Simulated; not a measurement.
Sn, dhcp: geometry optimisation

All numbers below come from an electronic-structure code, DFT, r2SCAN, plane waves (500 eV) with PAW, scalar-relativistic. (PAW data from PBE, frozen cores regenerated.)

k-point mesh 11×11×3, Fermi-Dirac smearing 0.1 eV, no spin polarisation. Cell and atoms relax.

Starting structure:

```yaml
crystal:
  lattice:
    - [3.4098662044, 0.0, 0.0]
    - [-1.7049331022, 2.9530307565, 0.0]
    - [0.0, 0.0, 11.1366230234]
  atoms:
    - { symbol: Sn, position: [0.0, 0.0, 0.0] }
    - { symbol: Sn, position: [0.0, 0.0, 0.5] }
    - { symbol: Sn, position: [0.3333333333, 0.6666666667, 0.25] }
    - { symbol: Sn, position: [0.6666666667, 0.3333333333, 0.75] }
hamiltonian:
  xc: r2scan
  pseudopotentials:
    kind: paw
    paw:
      Sn: "pseudopotentials/Sn.paw"
basis:
  ecutwfc: 500
  fft_grid_basis: typed
kpoints:
  mp_grid: { grid: [11, 11, 3], shift: [0, 0, 0] }
magnetization:
  spin_polarized: false
scf:
  occupations: { method: fermi_dirac, width: 0.1 }
relax:
  max_steps: 60
  f_tol: 0.01
  cell: {}
```

**Question.** What cell does the relaxation end in?

**Answer.** P6_3/mmc with a = 3.357 Å, c = 11.121 Å (c/a = 3.312); 27.14 Å³ per atom against 28.03 at the start (-3.2 %).

**Question.** How much energy does the relaxation gain?

**Answer.** 5.5 meV per atom.

Time and hardware: the r2SCAN relaxation behind this (4 atoms in its input) needed 81 s of wall time on one thread of Intel Xeon Platinum 8259CL (Skylake/Cascade Lake). Command: `dft run input.yaml --threads 1 --pin off --max-ram 3584MiB --backend cpu --events-out ev --progress --plain --runs-dir out`. The host was shared, and the program was a development build.
